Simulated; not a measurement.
# Relaxation of AlAs

Aim: in AlAs, a known structure type filled with other elements, at an estimated volume, relax cell and atoms, then read levels, charges and fields where it ends.

All numbers below are computed with an electronic-structure code (DFT, r2SCAN, no spin polarisation, plane waves, PAW).

**What was measured.**

A printed reference work, data compilation reports, for a bulk crystal of AlAs at 291 K: lattice constant a 5.66139 Å.

The runs below are set against these values where they give the same quantity.

### 1 The system as given

It takes space group F-43m (No. 216, cubic). The conventional cell has a = 5.719 Å, b = 5.719 Å, c = 5.719 Å, α = 90.00°, β = 90.00°, γ = 90.00°. Around Al (site symmetry -43m) lie 4 As at 2.48 Å. Around As (site symmetry -43m) lie 4 Al at 2.48 Å.

Structure file:

```cif
data_structure
_symmetry_space_group_name_H-M 'P 1'
_symmetry_Int_Tables_number 1
_cell_length_a 4.0441
_cell_length_b 4.0441
_cell_length_c 4.0441
_cell_angle_alpha 60.000
_cell_angle_beta 60.000
_cell_angle_gamma 60.000
_cell_volume 46.77
loop_
_atom_site_label
_atom_site_type_symbol
_atom_site_fract_x
_atom_site_fract_y
_atom_site_fract_z
_atom_site_occupancy
Al1 Al 0.75000 0.75000 0.75000 1
As1 As 0.00000 0.00000 0.00000 1
```

It starts from an earlier solution of the starting cell (checkpoint.read).

### 2 The walk to rest

input.yaml reads:

```yaml
crystal:
  lattice:
    - [0.0, 2.859599, 2.859599]
    - [2.859599, 0.0, 2.859599]
    - [2.859599, 2.859599, 0.0]
  atoms:
    - { symbol: Al, position: [0.75, 0.75, 0.75] }
    - { symbol: As, position: [0.0, 0.0, 0.0] }
  symmetry: { tolerance: 0.0003 }
kpoints:
  mp_grid: { grid: [8, 8, 8], shift: [0, 0, 0] }
magnetization:
  spin_polarized: false
scf:
  occupations: { method: fermi_dirac }
  lower_state_search: "off"
hamiltonian:
  pseudopotentials: { kind: paw }
  xc: r2scan
basis:
  ecutwfc: 500
  fft_grid_basis: typed
relax:
  max_steps: 40
  cell: { p_target: 0.0 }
output:
  forces: true
  stress: true
  eigenvalues: true
  bader: true
  populations: true
  elf: true
  write_potential: true
  volumetric_format: npy
  dos:
    e_range: [-12, 8]
    de: 0.05
    projected: { site_lists: { Al: [Al], As: [As] } }
  write_density: true
checkpoint:
  read: saved_state
```

Run with:

```
$ dft run input.yaml --threads 2 --pin off --max-ram 2560MiB --backend cpu --events-out ev --progress --plain --runs-dir out
```

Output:

```text
Warning: RAYON_NUM_THREADS=2 ignored (pool sized by the plan → 2); use --threads N
Engine: dft, aarch64-unknown-linux-gnu
Pseudopotentials: kind: paw
Pseudopotential: Al, paw, valence charge 3, recommended cutoff 500 eV (meta_gga), Al.paw
Pseudopotential: As, paw, valence charge 15, recommended cutoff 500 eV (meta_gga), As.paw
Functional definition: r2SCAN
  parameter k0 = 0.174
  parameter k1 = 0.065
  parameter a1 = 4.9479
  exchange = r2scan_x(k0 = k0, k1 = k1, a1 = a1)
  correlation = r2scan_c
Crystal: 2 atoms, lattice volume = 46.768 Å³
Basis set: ecut = 500 eV, 1243 PW (Γ), exchange–correlation on 120×120×120 points (64 copies of the dense FFT grid, shifted against one another)
Bands: 13, of which v1, the nominal top of the filled ones, is band 9 counted from 1 (8 counted from 0)
Symmetry: 24 space group operations
Space group: F-43m (ITA 216), of the structure as read, at distance tolerance 1.1e-3 Å
k-points: 29 of 512 (time reversal used)
Non-local potential: Al, projectors of the file, l = 0: 2, l = 1: 2, l = 2: 1
Non-local potential: As, projectors of the file, l = 0: 2, l = 1: 2, l = 2: 3, l = 3: 1
PAW form: soft (Blöchl's): semilocal exchange-correlation on the pseudo side does not see the compensation charge
PAW frozen core: Al, regenerated for the run's functional (the file was generated under x = pbe(κ = 0.804, μ = 0.2195149727645171), c = pbe(β = 0.06672455060314922))
PAW frozen core: As, regenerated for the run's functional (the file was generated under x = pbe(κ = 0.804, μ = 0.2195149727645171), c = pbe(β = 0.06672455060314922))
PAW one-centre angular grid: Al, 302 points (default); XC on 160 Gauss nodes
PAW one-centre angular grid: As, 590 points (default); XC on 160 Gauss nodes
Initial density: read from a saved state, or passed on in memory by an earlier SCF of this step, an earlier step, the calling program or the single point that the run made first
Initial wavefunctions: pseudopotential atomic-orbital guess
Functional: x = r2scan, c = r2scan; τ floored in thin density (d = 2e-4 eV/Å³)
iter 1 solved again at ethr=9.94e-7 eV; its pass at ethr=3.10e-3 eV (dr2=1.79e-4 eV) is discarded
SCF iter   1: F=-5406.238358 eV  HF=-5406.238058 eV  |F-HF|=3.00e-4  |Δ(HF+E_count)|=         —  Δρ=5.08e-4  dr2=1.78e-4  dr2_τ=1.64e-4  ethr=9.94e-7  ⟨swp⟩=2.1  Hψ=3329  notcnv=0
preconditioner: auto → none  [insulator: Δε(μ)=1.842 eV  Ē_g=10.397 eV  σ=0.100 eV  W_gap=1.00  n_scr=14 (ndim 8)  ℏωp=15.4 eV  f_vac=0.010  D(μ)=0.00/eV (n_scr^D=0)  ε∞_Penn≈3.2]
SCF iter   2: F=-5406.238418 eV  HF=-5406.238404 eV  |F-HF|=1.38e-5  |Δ(HF+E_count)|=   3.46e-4  Δρ=2.25e-4  dr2=2.20e-5  dr2_τ=1.25e-6  ethr=9.89e-7  ⟨swp⟩=2.0  Hψ=608  notcnv=0
SCF iter   3: F=-5406.238421 eV  HF=-5406.238420 eV  |F-HF|=1.10e-6  |Δ(HF+E_count)|=   1.65e-5  Δρ=5.67e-5  dr2=1.11e-6  dr2_τ=6.78e-8  ethr=1.22e-7  ⟨swp⟩=2.8  Hψ=608  notcnv=0
SCF iter   4: F=-5406.238422 eV  HF=-5406.238422 eV  |F-HF|=7.95e-8  |Δ(HF+E_count)|=   1.37e-6  Δρ=1.65e-5  dr2=8.42e-8  dr2_τ=3.19e-9  ethr=5.56e-10  ⟨swp⟩=10.0  Hψ=2948  notcnv=0
SCF 1 converged in 4 iterations: F = -5406.238422 eV  dr2 = 8.42e-8
  Residual-converged pass: ⟨swp⟩=1.0  Hψ=493  notcnv=0  max |occ|·‖R‖ = 6.9e-9 eV (tolerance 1.0e-8 eV)  dr2=8.42e-8  dr2_τ=3.19e-9  dr2_onsite=1.27e-8  max |Δocc| = 1.4e-14
relax step   1: F+E_penalty+E_count = -5406.23842175 eV  Δ(F+E_penalty+E_count) = +0.000e0 eV  max|allowed force component| = 9.714e-17 eV/Å  Δτ_max = 0.0000 Å  P = -1.576 GPa  Ω = 46.768 Å³  (4 SCF iters, dr2 threshold 1.00e-7 eV, accepted)
Crystal: 2 atoms, lattice volume = 45.805 Å³
Basis set: ecut = 500 eV, 1211 PW (Γ), exchange–correlation on 120×120×120 points (64 copies of the dense FFT grid, shifted against one another)
Initial density: handed on by an earlier stage of this run
Initial wavefunctions: those handed on with the density
iter 1 solved again at ethr=3.00e-6 eV; its pass at ethr=3.10e-3 eV (dr2=5.41e-4 eV) is discarded
SCF iter   1: F=-5406.243343 eV  HF=-5406.242165 eV  |F-HF|=1.18e-3  |Δ(HF+E_count)|=         —  Δρ=8.06e-4  dr2=4.96e-4  dr2_τ=3.26e-4  ethr=3.00e-6  ⟨swp⟩=2.0  Hψ=2785  notcnv=0
preconditioner: auto → none  [insulator: Δε(μ)=1.812 eV  Ē_g=10.524 eV  σ=0.100 eV  W_gap=1.00  n_scr=14 (ndim 8)  ℏωp=15.5 eV  f_vac=0.004  D(μ)=0.00/eV (n_scr^D=0)  ε∞_Penn≈3.2]
SCF iter   2: F=-5406.243498 eV  HF=-5406.243496 eV  |F-HF|=2.71e-6  |Δ(HF+E_count)|=   1.33e-3  Δρ=4.46e-4  dr2=1.10e-4  dr2_τ=1.16e-6  ethr=2.76e-6  ⟨swp⟩=2.0  Hψ=610  notcnv=0
SCF iter   3: F=-5406.243503 eV  HF=-5406.243511 eV  |F-HF|=7.96e-6  |Δ(HF+E_count)|=   1.57e-5  Δρ=6.37e-5  dr2=2.48e-6  dr2_τ=1.13e-7  ethr=6.11e-7  ⟨swp⟩=3.0  Hψ=643  notcnv=0
SCF iter   4: F=-5406.243508 eV  HF=-5406.243508 eV  |F-HF|=9.61e-8  |Δ(HF+E_count)|=   3.24e-6  Δρ=3.01e-5  dr2=4.10e-7  dr2_τ=5.02e-9  ethr=1.11e-9  ⟨swp⟩=10.9  Hψ=3405  notcnv=0
SCF iter   5: F=-5406.243508 eV  HF=-5406.243508 eV  |F-HF|=2.00e-8  |Δ(HF+E_count)|=   4.19e-8  Δρ=9.50e-6  dr2=4.54e-8  dr2_τ=5.32e-10  ethr=1.11e-9  ⟨swp⟩=9.0  Hψ=2421  notcnv=0
SCF 2 converged in 5 iterations: F = -5406.243508 eV  dr2 = 4.54e-8
relax step   2: F+E_penalty+E_count = -5406.24350803 eV  Δ(F+E_penalty+E_count) = -5.086e-3 eV  max|allowed force component| = 5.594e-17 eV/Å  Δτ_max = 0.0000 Å  P = -0.071 GPa  Ω = 45.805 Å³  energy of the carried Pulay correction = +5.639e-5 eV  (5 SCF iters, dr2 threshold 2.00e-7 eV, accepted)
Crystal: 2 atoms, lattice volume = 45.761 Å³
iter 1 solved again at ethr=9.07e-9 eV; its pass at ethr=3.10e-3 eV (dr2=1.63e-6 eV) is discarded
SCF iter   1: F=-5406.243520 eV  HF=-5406.243517 eV  |F-HF|=3.17e-6  |Δ(HF+E_count)|=         —  Δρ=4.57e-5  dr2=1.54e-6  dr2_τ=7.26e-7  ethr=9.07e-9  ⟨swp⟩=2.0  Hψ=2610  notcnv=0
preconditioner: auto → none  [insulator: Δε(μ)=1.814 eV  Ē_g=10.522 eV  σ=0.100 eV  W_gap=1.00  n_scr=14 (ndim 8)  ℏωp=15.5 eV  f_vac=0.006  D(μ)=0.00/eV (n_scr^D=0)  ε∞_Penn≈3.2]
SCF iter   2: F=-5406.243520 eV  HF=-5406.243520 eV  |F-HF|=4.45e-8  |Δ(HF+E_count)|=   3.53e-6  Δρ=2.56e-5  dr2=3.43e-7  dr2_τ=4.11e-9  ethr=8.54e-9  ⟨swp⟩=2.0  Hψ=494  notcnv=0
SCF iter   3: F=-5406.243520 eV  HF=-5406.243520 eV  |F-HF|=2.15e-8  |Δ(HF+E_count)|=   8.49e-8  Δρ=3.65e-6  dr2=8.20e-9  dr2_τ=3.27e-10  ethr=7.01e-11  ⟨swp⟩=5.9  Hψ=2077  notcnv=0
SCF iter   4: F=-5406.243520 eV  HF=-5406.243520 eV  |F-HF|=2.85e-10  |Δ(HF+E_count)|=   8.48e-9  Δρ=1.69e-6  dr2=1.22e-9  dr2_τ=1.56e-11  ethr=4.55e-11  ⟨swp⟩=7.0  Hψ=1797  notcnv=0
SCF 3 converged in 4 iterations: F = -5406.243520 eV  dr2 = 1.22e-9
relax step   3: F+E_penalty+E_count = -5406.24352027 eV  Δ(F+E_penalty+E_count) = -1.224e-5 eV  max|allowed force component| = 2.851e-17 eV/Å  Δτ_max = 0.0000 Å  P = +0.002 GPa  Ω = 45.761 Å³  energy of the carried Pulay correction = +5.902e-5 eV  (4 SCF iters, dr2 threshold 1.26e-8 eV, accepted)
Initial wavefunctions: pseudopotential atomic-orbital guess (no wavefunctions were taken with the density)
iter 1 solved again at ethr=7.35e-8 eV; its pass at ethr=3.10e-3 eV (dr2=1.32e-5 eV) is discarded
SCF iter   1: F=-5406.243462 eV  HF=-5406.243462 eV  |F-HF|=3.38e-8  |Δ(HF+E_count)|=         —  Δρ=7.28e-6  dr2=4.04e-9  dr2_τ=9.15e-9  ethr=7.35e-8  ⟨swp⟩=2.5  Hψ=3419  notcnv=0
preconditioner: auto → none  [insulator: Δε(μ)=1.815 eV  Ē_g=10.521 eV  σ=0.100 eV  W_gap=1.00  n_scr=14 (ndim 8)  ℏωp=15.5 eV  f_vac=0.006  D(μ)=0.00/eV (n_scr^D=0)  ε∞_Penn≈3.2]
SCF iter   2: F=-5406.243462 eV  HF=-5406.243462 eV  |F-HF|=7.75e-9  |Δ(HF+E_count)|=   3.31e-7  Δρ=3.78e-6  dr2=1.10e-9  dr2_τ=2.98e-10  ethr=2.25e-11  ⟨swp⟩=2.6  Hψ=668  notcnv=0
SCF iter   3: F=-5406.243462 eV  HF=-5406.243462 eV  |F-HF|=3.74e-10  |Δ(HF+E_count)|=   7.82e-9  Δρ=9.23e-7  dr2=1.44e-10  dr2_τ=1.84e-11  ethr=6.11e-12  ⟨swp⟩=2.0  Hψ=493  notcnv=0
SCF iter   4: F=-5406.243462 eV  HF=-5406.243462 eV  |F-HF|=3.82e-11  |Δ(HF+E_count)|=  3.98e-10  Δρ=2.43e-7  dr2=4.85e-12  dr2_τ=1.58e-12  ethr=1.00e-12  ⟨swp⟩=4.0  Hψ=1712  notcnv=0
SCF 4 converged in 4 iterations: F = -5406.243462 eV  dr2 = 4.85e-12
relax step   4: F+E_penalty+E_count = -5406.24346203 eV  Δ(F+E_penalty+E_count) = +5.824e-5 eV  max|allowed force component| = 3.311e-17 eV/Å  Δτ_max = 0.0000 Å  P = +0.002 GPa  Ω = 45.761 Å³  stress off target by 2.09e-3 GPa  SCF on the basis re-selected at this cell (its energy is not comparable with the rows above)  (4 SCF iters)
basis re-selected at this cell: Δ(F+E_penalty+E_count) = +5.824e-5 eV, ΔP = -0.000 GPa vs the last step (what re-selecting the basis moved, of the pressure what is left beyond the Pulay correction that the steps carried, after the strain that the cell walked since its last selection, with what the two solves' SCF thresholds leave and, on support functions, any second-order correction that the steps lacked; it is no measure of the basis error at this ecutwfc). This SCF's stress stands 2.09e-3 GPa from its target on what of the cell is left free (relax.cell.stress_tol is 5.00e-2 GPa) and its largest allowed force component is 3.31e-17 eV/Å (relax.f_tol is 1.00e-2 eV/Å): within both
SCF converged after 4 iterations
Free energy (F): -5406.243462 eV
Harris-Foulkes:  -5406.243462 eV  (|F-HF|=3.82e-11)
Internal energy: -5406.243457 eV  (E = F + TS)
E sigma→0 (E₀):  -5406.243459 eV
Entropy (-TS):   -0.000005 eV (-0.003 meV/atom)
Fermi energy:    7.011592 eV
--- Per-component energies (eV) ---
  E_band       = -278.700469
  E_kinetic    = 126.841896
  E_local      = -2122.740316  (includes V_loc(G=0)·N_el)
  E_nonlocal   = -660.212366
  E_hartree    = 1135.821896
  E_xc         = -111.231133
  E_vxc        = -115.690529  (∫ρ·V_xc dr)
  E_paw        = -2321.247042  (= ΣΔE_a)
  E_vpaw       = 215.910279  (= ΣTr[D̂ρ^β])
  E_aug_tail   = -0.000007  (compensation charges beyond the density's cutoff)
  E_vtau       = 5.546730  (kinetic-family band-sum trace: ∫τ·v_τ [+ j·A + Jᵃ·Aᵃ] dr)
  E_ewald      = -1451.958868
  E_core_change = -1.517516  (= ΣΔE_core)
  E_smearing   = -0.000005  (= −TS)
  E_closure    = 0.000000  (closes the sum)
  Σ components = -5406.243462   (vs F -5406.243462, Δ=0.00e0)
--- Forces (eV/Å), atoms counted from 1 ---
  atom   1  Al     0.00000000    -0.00000000    -0.00000000
  atom   2  As    -0.00000000    -0.00000000     0.00000000
  max |Σ_I F_I| component: 6.33e-17 eV/Å
--- Stress (GPa, compression-positive) ---
        0.002088       0.000000       0.000000
        0.000000       0.002088       0.000000
        0.000000       0.000000       0.002088
  P = ⅓ Tr σ = 0.0021 GPa (0.021 kbar)
--- Band table (eV; the first three rows and the last of 29) ---
  k-point 0: bands = ["-28.9008", "-28.9008", "-28.9008", "-28.8878", "-28.8878", "-6.2099", "6.0581", "6.0581", "6.0581", "8.6895", "10.7650", "10.7650", "10.7650"]
  k-point 1: bands = ["-28.9007", "-28.9006", "-28.9006", "-28.8878", "-28.8878", "-6.0515", "4.6736", "5.8955", "5.8955", "9.3702", "11.0567", "11.0567", "11.2168"]
  k-point 2: bands = ["-28.9006", "-28.9003", "-28.9003", "-28.8877", "-28.8877", "-5.6127", "2.6645", "5.5710", "5.5710", "9.1630", "11.4110", "11.4110", "13.0765"]
  k-point 28: bands = ["-28.9004", "-28.8999", "-28.8986", "-28.8881", "-28.8872", "-4.1462", "0.9166", "2.8284", "3.2117", "10.7806", "12.1937", "12.3362", "12.6169"]
--- Relaxed structure (3 steps of the walk, 3 accepted, 1 SCFs on fresh bases) ---
  F+E_penalty+E_count = -5406.24346203 eV   max|allowed force component| = 3.311e-17 eV/Å   (the final SCF, on the basis selected at the relaxed cell)
  cell:  # Å, volume = 45.7610 Å³
    - [3.964836363096882e-34, 2.8389327501270842, 2.8389327501270842]
    - [2.8389327501270842, 6.944036698580522e-33, 2.8389327501270842]
    - [2.8389327501270842, 2.8389327501270842, 5.1718026133890245e-33]
  atoms:
    - { symbol: Al, position: [0.7500000000000001, 0.7500000000000001, 0.7500000000000001] }
    - { symbol: As, position: [3.2727720996918533e-34, -3.6095203543225264e-34, -4.247938920393177e-34] }
--- Löwdin populations: 2 sites ---
  site symbol       q [e]
     0     Al      2.5407
     1     As     15.4041
  spilling = 0.003064 (of n_electrons = 18.000000)
--- Bader charges: 2 sites ---
  site symbol  charge [e]  shift [e]
     0     Al      2.0811     0.0012
     1     As     -2.0810     0.0012
  estimated error of the sums over rays = 4.7e-4 e
```

Wall time 33 s (2 threads of Arm Neoverse N1, shared host); peak memory 0.45 GiB.

Step by step:

| step | energy from step 1 (eV/cell) | largest force component (eV/Å) | pressure (GPa) | volume (Å³) |
| --- | --- | --- | --- | --- |
| 1 | 0.0000 | 0.0000 | -1.58 | 46.77 |
| 2 | -0.0051 | 0.0000 | -0.07 | 45.81 |
| 3 | -0.0051 | 0.0000 | 0.00 | 45.76 |
| 4 | -0.0050 | 0.0000 | 0.00 | 45.76 |

Step 1 is the start. Step 4 repeats the geometry before on a plane-wave basis chosen anew for that cell, so the energy can jump there without any move; the table keeps such jumps.

| input's cell | before | after | change |
| --- | --- | --- | --- |
| a (Å) | 4.044 | 4.015 | -0.7 % |
| b (Å) | 4.044 | 4.015 | -0.7 % |
| c (Å) | 4.044 | 4.015 | -0.7 % |
| volume (Å³/atom) | 23.38 | 22.88 | -2.2 % |

### 3 Total and projected density of states

States per cell by energy window, from dos.tsv and pdos.tsv (tetrahedra; eV from the Fermi level):

| from | to | total | Al s | Al p | As s | As p |
| --- | --- | --- | --- | --- | --- | --- |
| -7.0 | -6.0 | 0.86 | 0.28 | 0.07 | 0.02 | 0.48 |
| -6.0 | -5.0 | 0.75 | 0.20 | 0.07 | 0.05 | 0.42 |
| -5.0 | -4.0 | 0.57 | 0.06 | 0.13 | 0.03 | 0.35 |
| -4.0 | -3.0 | 1.31 | 0.06 | 0.38 | 0.02 | 0.84 |
| -3.0 | -2.0 | 1.72 | 0.04 | 0.44 | 0.01 | 1.21 |
| -2.0 | -1.0 | 0.81 | 0.01 | 0.15 | 0.00 | 0.64 |
| -1.0 | 0.0 | 0.00 | 0.00 | 0.00 | 0.00 | 0.00 |
| 0.0 | 1.0 | 0.00 | 0.00 | 0.00 | 0.00 | 0.00 |
| 1.0 | 2.0 | 0.25 | 0.02 | 0.13 | 0.04 | 0.02 |
| 2.0 | 3.0 | 1.65 | 0.37 | 0.62 | 0.18 | 0.27 |

On the mesh the valence top lies at -0.95 eV and the conduction bottom at 0.86 eV on this scale.

### 4 Charges

Gathered by element (positive charge: electrons given up): Löwdin charges also hold the electrons that the projection spills.

| element | atoms | Bader charge (e) | Bader volume (Å³) | Löwdin charge (e) |
| --- | --- | --- | --- | --- |
| Al | 1 | +2.08 | 7.4 | +0.46 |
| As | 1 | -2.08 | 38.4 | -0.40 |

### 5 Real-space fields

Maps in the plane spanned by b and c at height 0.000 along a (axes of the input's cell), one cell: b runs left to right (12 points from zero), c bottom to top (12 points), 60° apart. Inside the augmentation spheres the fields are the smooth ones.

Valence density. Ten steps from '0' (0.03 e/Å³) to '9' (33.90 e/Å³), finer at the low end (step k begins (100^(k/10) - 1)/99 of the way up):
```
885210000125
454211000112
122111000011
111110000000
000000000000
000000000000
000000000110
100000001111
110000001122
421000001245
852100001258
984110001148
```

ELF. Values, 12 rows by 12 columns:
```
0.17 0.17 0.47 0.73 0.82 0.74 0.41 0.41 0.74 0.82 0.73 0.47
0.56 0.44 0.56 0.73 0.85 0.85 0.62 0.33 0.62 0.85 0.85 0.73
0.71 0.63 0.63 0.71 0.82 0.85 0.71 0.28 0.28 0.71 0.85 0.82
0.73 0.66 0.61 0.66 0.73 0.74 0.62 0.28 0.13 0.28 0.62 0.74
0.47 0.48 0.47 0.47 0.48 0.47 0.41 0.33 0.28 0.28 0.33 0.41
0.25 0.18 0.17 0.17 0.17 0.18 0.25 0.41 0.62 0.71 0.62 0.41
0.47 0.18 0.07 0.04 0.04 0.07 0.18 0.47 0.74 0.85 0.85 0.74
0.73 0.48 0.17 0.04 0.02 0.04 0.17 0.48 0.73 0.82 0.85 0.82
0.71 0.66 0.47 0.17 0.04 0.04 0.17 0.47 0.66 0.71 0.73 0.73
0.56 0.63 0.61 0.47 0.17 0.07 0.17 0.47 0.61 0.63 0.56 0.47
0.17 0.44 0.63 0.66 0.48 0.18 0.18 0.48 0.66 0.63 0.44 0.17
0.36 0.17 0.56 0.71 0.73 0.47 0.25 0.47 0.73 0.71 0.56 0.17
```

Atoms within 0.2 Å of the plane, in fractions of b and c: As at (1.00, 1.00).

### 6 Summary of results

| quantity | value |
| --- | --- |
| moves | 2 |
| energy gained | 2.5 meV/atom |
| largest move | 0.00 Å |
| space group (0.01 Å), before / after | F-43m / F-43m |
| cell | a = 4.015 Å, b = 4.015 Å, c = 4.015 Å, α = 60.00°, β = 60.00°, γ = 60.00° |
| volume | 22.88 Å³/atom (-2.2 %) |
| pressure at the end | 0.00 GPa |
| formation energy (elements from separate runs) | -0.62 eV/atom |
| gap (mesh) | 1.81 eV, indirect |
| least direct gap | 2.63 eV |
| Bader charges | Al +2.08, As -2.08 e |

**Reading.** The volume shrank by 2.2 %, and the atoms end where they began within the cell; the energy fell by 2.5 meV per atom. The run held to 24 symmetry operations, so a lower structure without them is not ruled out. It is gapped: 1.81 eV, with the least direct gap at 2.63 eV; within 0.7 eV of the edges the states project mainly on As p (81 %) and Al p (16 %) below and Al p (59 %) and As s (16 %) above. Gaps from semilocal functionals tend to lie below the measured ones. Al loses most charge (+2.08 e on average) and As gains most (-2.08 e). Set against separate runs on the elements (Al fcc, As grey arsenic (A7)), it forms at -0.62 eV per atom, a bound cell by that test.

Against the measured lattice constant a of AlAs, 5.66139 Å (291 K; a printed reference work, data compilation), the calculated 5.678 Å is off by +0.3 %. The calculation has no thermal expansion or zero-point motion, which count for tenths of a per cent.
